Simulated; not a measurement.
An input and the part of its output that reports the observables at the nuclei.

The cell is a structure deposited in the COD, its atoms then relaxed with PBE in this cell.

```yaml
crystal:
  lattice:
    - [5.826, 0.0, 0.0]
    - [0.0, 5.826, 0.0]
    - [0.0, 0.0, 4.136]
  atoms:
    - { symbol: H, position: [0.0, 0.1471923374, 0.1439508502] }
    - { symbol: H, position: [0.3528076626, 0.5, 0.1439508502] }
    - { symbol: H, position: [0.0, 0.8528076626, 0.1439508502] }
    - { symbol: H, position: [0.6471923374, 0.5, 0.1439508502] }
    - { symbol: H, position: [0.5, 0.3528076626, 0.8560491498] }
    - { symbol: H, position: [0.8528076626, 0.0, 0.8560491498] }
    - { symbol: H, position: [0.5, 0.6471923374, 0.8560491498] }
    - { symbol: H, position: [0.1471923374, 0.0, 0.8560491498] }
    - { symbol: Br, position: [0.0, 0.5, 0.4250843236] }
    - { symbol: Br, position: [0.5, 0.0, 0.5749156764] }
    - { symbol: "N", position: [0.0, 0.0, 0.0] }
    - { symbol: "N", position: [0.5, 0.5, 0.0] }
kpoints:
  mp_grid: { grid: [5, 5, 7] }
scf:
  occupations: { method: fermi_dirac, width: 0.02 }
hamiltonian:
  xc: r2scan
  pseudopotentials: { kind: paw }
output:
  forces: true
  stress: true
  populations: true
  efg:
    quadrupole_moments_barn: { H: 0.00285783, Br: 0.2579, "N": 0.02044 }
    contact_densities: true
  write_density: true
  write_potential: true
  elf: true
  volumetric_format: npy
```

```sh
dft run input.yaml --threads 1 --pin off --max-ram 2560MiB --backend cpu --events-out ev --progress --plain --runs-dir out
```

Of the output, the block on the nuclei alone is shown; the set-up, the SCF iterations, energies, forces and stress are cut. One atom of each set with nearly equal values is shown.

```
--- PAW observables at the nuclei: V_zz in 10²¹ V/m², potentials from the cell's mean, atoms counted from 1 ---
  atom   1  H  V_zz =    +2.595607   η = 0.0026   by run symmetry: allowed   C_q = +0.1794 MHz
            electrostatic potential = -33.814325 V   contact ρ = 2.862155 e/Å³
  atom   9  Br V_zz =    -3.417152   η = 0.0000   by run symmetry: allowed   C_q = -21.3093 MHz
            electrostatic potential = -4903.561456 V   contact ρ = 292996.001898 e/Å³
  atom  11  N  V_zz =    -0.060711   η = 0.0000   by run symmetry: allowed   C_q = -0.0300 MHz
            electrostatic potential = -505.614867 V   contact ρ = 1407.738053 e/Å³
```

The run took 22 s of wall time (22 s of CPU time) and 0.7 GiB at its peak, on 1 thread of Arm Neoverse V1 (aarch64; 8 cores open to the job, memory cap 2.5 GiB, no GPU), a shared host with a load of 0.4 a core.

The largest force is 0.4 eV/Å, so the atoms aren't at the calculated equilibrium and relaxing them would move these values. The lattice is static: at room temperature ammonium may turn and average the couplings of its hydrogen.
